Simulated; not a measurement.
## What DFT gives for CdCu2GeSe4

```
CELL_PARAMETERS angstrom
0.05050 5.78994 0.06003
5.66469 0.05050 0.08639
2.77453 2.86250 -5.43025
ATOMIC_POSITIONS crystal
Ge 0.48898 0.49897 0.00227
Cu 0.22961 0.75002 0.49379
Cu 0.76062 0.21876 0.50367
Se 0.42908 0.41720 0.72701
Se 0.59149 0.16271 0.25230
Se 0.86645 0.85994 0.74440
Se 0.15946 0.62680 0.25880
Cd 0.98827 0.01177 0.99316
```

Level: PBE, with on-site exact exchange 0.12 on Cu d (all-electron-ortho-atomic projectors), collinear spin; 420 eV; 4×4×3 (shifted by 0.5, 0.5, 0 steps) mesh; gaussian occupations (width 0.0608 eV); the program, fixed geometry.

The state carries no moments; the state need not be the lowest.

Task: Is the cell too large or too small?

Result: The pressure is 6.8 GPa (compression positive), so with the atoms held at these fractions the cell would first expand; the forces are large, so a full relaxation may end otherwise. The principal stresses 0.8, 7.0, 12.7 GPa differ, so its shape would change too.

Task: Describe some of the short contacts.

Result: Cu–Se at 2.14 Å: least valence density 0.73 e/Å³ and ELF 0.37 there. Ge–Se at 2.24 Å: least valence density 0.73 e/Å³ and ELF 0.64 there. Se–Cd at 2.49 Å: least valence density 0.49 e/Å³ and ELF 0.28 there. These are pseudo-fields; inside the PAW spheres they differ from the all-electron ones.

Task: Which atom feels the largest force, and which way?

Result: The largest is on Se7: 2.33 eV/Å, components (-1.07, -2.04, 0.36). It makes 145° with the line to a nearest neighbour, Cu2 at 2.14 Å, pointing away from it.

Task: Metal or insulator? Give the gap.

Result: The gap on the k mesh is 1.14 eV; the mesh may miss the band edges, so the true gap of this level can be smaller.

Task: What is the character of the valence top and the conduction bottom?

Result: Within 0.7 eV of the edges, the states project mainly on Se p (55 %) and Cu d (39 %) below the gap and on Se p (43 %) and Ge s (21 %) above it.

Origin: a strained cell with displaced atoms, so it need not be a known compound. Caveats: the input typed no starting moments; an odd or shifted mesh can miss the band edges, so this level's true gap may be smaller; atoms or cell far from equilibrium.

Timing: the run behind this (8 atoms in its input) took 51 s on one thread (processor not recorded). The program was a development build.
